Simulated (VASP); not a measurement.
## VASP 6.6.1 run: BP

INCAR

```
NELM = 120
LCHARG = .FALSE.
PREC = Accurate
SIGMA = 0.02
ISMEAR = -1
GGA = PE
NSW = 0
NBANDS = 16
ISIF = 2
EDIFF = 1E-7
ENCUT = 520
LREAL = .FALSE.
LASPH = .TRUE.
NELMIN = 4
IBRION = -1
LWAVE = .FALSE.
```

KPOINTS

```
KPOINTS created by Atomic Simulation Environment
0
Gamma
12 12 6
0 0 0
```

POSCAR

```
B  P
 1.0000000000000000
     3.1748589795614675    0.0000000000000000    0.0000000000000000
    -1.5874294897807337    2.7495085297333706    0.0000000000000000
     0.0000000000000000    0.0000000000000000    5.2977210319000001
 B   P
   2   2
Cartesian
  0.0000000000000001  1.8330056864889137  0.0033923152710528
  1.5874294897807337  0.9165028432444569  2.6522528312210523
  0.0000000000000001  1.8330056864889137  1.9832530716914472
  1.5874294897807337  0.9165028432444569  4.6321135876414479
```

The recommended PBE PAW datasets give the neutral cell 16 valence electrons.

Command

```
mpirun -np 1 vasp_std
```

Problem. How does this run end, and what does it give?

Solution. It converged. Results: gap between bands v and c on the k mesh 0.96 eV; least direct gap on the k mesh 2.77 eV; pressure 2.6 GPa. Band v is the last that the valence electrons fill when counted band by band, and c is the next.

OSZICAR

```
N       E                     dE             d eps       ncg     rms          rms(c)
DAV:   1     0.327722550794E+02    0.32772E+02   -0.68285E+03  2432   0.883E+02
DAV:   2    -0.249862606208E+02   -0.57759E+02   -0.52580E+02  3480   0.157E+02
DAV:   3    -0.272563601752E+02   -0.22701E+01   -0.22593E+01  3352   0.287E+01
DAV:   4    -0.272719498864E+02   -0.15590E-01   -0.15587E-01  3032   0.288E+00
DAV:   5    -0.272721352312E+02   -0.18534E-03   -0.18534E-03  3360   0.302E-01    0.103E+01
DAV:   6    -0.260118640954E+02    0.12603E+01   -0.12927E+00  3392   0.710E+00    0.574E+00
DAV:   7    -0.258245708526E+02    0.18729E+00   -0.43552E-01  3448   0.378E+00    0.161E+00
DAV:   8    -0.258096479564E+02    0.14923E-01   -0.41419E-02  3000   0.129E+00    0.291E-01
DAV:   9    -0.258102873463E+02   -0.63939E-03   -0.26167E-03  3240   0.329E-01    0.104E-01
DAV:  10    -0.258105791010E+02   -0.29175E-03   -0.33049E-04  2888   0.110E-01    0.367E-02
DAV:  11    -0.258106243824E+02   -0.45281E-04   -0.43789E-05  3248   0.416E-02    0.337E-02
DAV:  12    -0.258106265006E+02   -0.21181E-05   -0.43960E-06  2976   0.124E-02    0.375E-03
DAV:  13    -0.258106271131E+02   -0.61251E-06   -0.12785E-06  3128   0.687E-03    0.608E-03
DAV:  14    -0.258106271031E+02    0.99553E-08   -0.76693E-08  2352   0.204E-03
   1 F= -.25810627E+02 E0= -.25810627E+02  d E =-.172464E-11
```

Standard output (part)

```
POSCAR found type information on POSCAR B P
 POSCAR found :  2 types and       4 ions
 LDA part: xc-table for (Slater+PW92), standard interpolation
 POSCAR, INCAR and KPOINTS ok, starting setup
 WAVECAR not read
 entering main loop
```

On sound settings PBE gives a gap of 0.96 eV on its mesh and a pressure of 2.6 GPa for the intended cell.

Timing: the VASP run behind this (4 atoms in its input) took 41 s of wall time on one MPI rank of Intel Xeon Platinum 8488C. The host was shared with other jobs.
